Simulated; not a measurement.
The calculation used DFT PBE, scalar-relativistic, plane waves, PAW. Settings: cutoff 420 eV, Γ-centred meshes spaced at most about 0.3 Å⁻¹, and about 0.25 Å⁻¹ or finer for metals (2π included), Gaussian smearing. No spin polarisation.

Temperature and zero-point effects are left out.

**Question.** Which of these relaxed structures of Ba₃Mg₂ is the lowest in energy?
A.

```cif
data_structure
_symmetry_space_group_name_H-M 'P-3m1'
_symmetry_Int_Tables_number 164
_cell_length_a 6.1310
_cell_length_b 6.1310
_cell_length_c 7.5568
_cell_angle_alpha 90.000
_cell_angle_beta 90.000
_cell_angle_gamma 120.000
_cell_volume 246.00
loop_
_atom_site_label
_atom_site_type_symbol
_atom_site_symmetry_multiplicity
_atom_site_Wyckoff_symbol
_atom_site_fract_x
_atom_site_fract_y
_atom_site_fract_z
_atom_site_occupancy
Ba1 Ba 1 a 0.00000 0.00000 0.00000 1
Ba2 Ba 2 d 0.33333 0.66667 0.66060 1
Mg1 Mg 2 d 0.33333 0.66667 0.14010 1
```

B.

```cif
data_structure
_symmetry_space_group_name_H-M 'R-3c:H'
_symmetry_Int_Tables_number 167
_cell_length_a 8.1718
_cell_length_b 8.1718
_cell_length_c 25.2626
_cell_angle_alpha 90.000
_cell_angle_beta 90.000
_cell_angle_gamma 120.000
_cell_volume 1460.97
loop_
_atom_site_label
_atom_site_type_symbol
_atom_site_symmetry_multiplicity
_atom_site_Wyckoff_symbol
_atom_site_fract_x
_atom_site_fract_y
_atom_site_fract_z
_atom_site_occupancy
Ba1 Ba 18 e 0.56268 0.56268 0.25000 1
Mg1 Mg 12 c 0.00000 0.00000 0.19226 1
```

C.

```cif
data_structure
_symmetry_space_group_name_H-M 'P6_3/mmc'
_symmetry_Int_Tables_number 194
_cell_length_a 4.2053
_cell_length_b 4.2053
_cell_length_c 31.1683
_cell_angle_alpha 90.000
_cell_angle_beta 90.000
_cell_angle_gamma 120.000
_cell_volume 477.34
loop_
_atom_site_label
_atom_site_type_symbol
_atom_site_symmetry_multiplicity
_atom_site_Wyckoff_symbol
_atom_site_fract_x
_atom_site_fract_y
_atom_site_fract_z
_atom_site_occupancy
Ba1 Ba 4 f 0.33333 0.66667 0.81652 1
Ba2 Ba 2 a 0.00000 0.00000 0.00000 1
Mg1 Mg 4 f 0.66667 0.33333 0.90697 1
```

**Answer.** A. The next of these, B, lies 49 meV/atom higher. Forms: A P-3m1; B R-3c; C P6_3/mmc. Counting all near atoms (those within 1.25 times the shortest distance at each site; a plus sign parts nearer from farther groups; a slash parts the counts of unlike sites): A has Ba 11/6+6, Mg 11; B has Ba 8, Mg 1; C has Ba 3+7/6+6, Mg 6+6. All come from invented guesses.

Cells relaxed within their symmetry can be saddle points. Some candidate types were left out of the draw beforehand, so a known form may be missing.
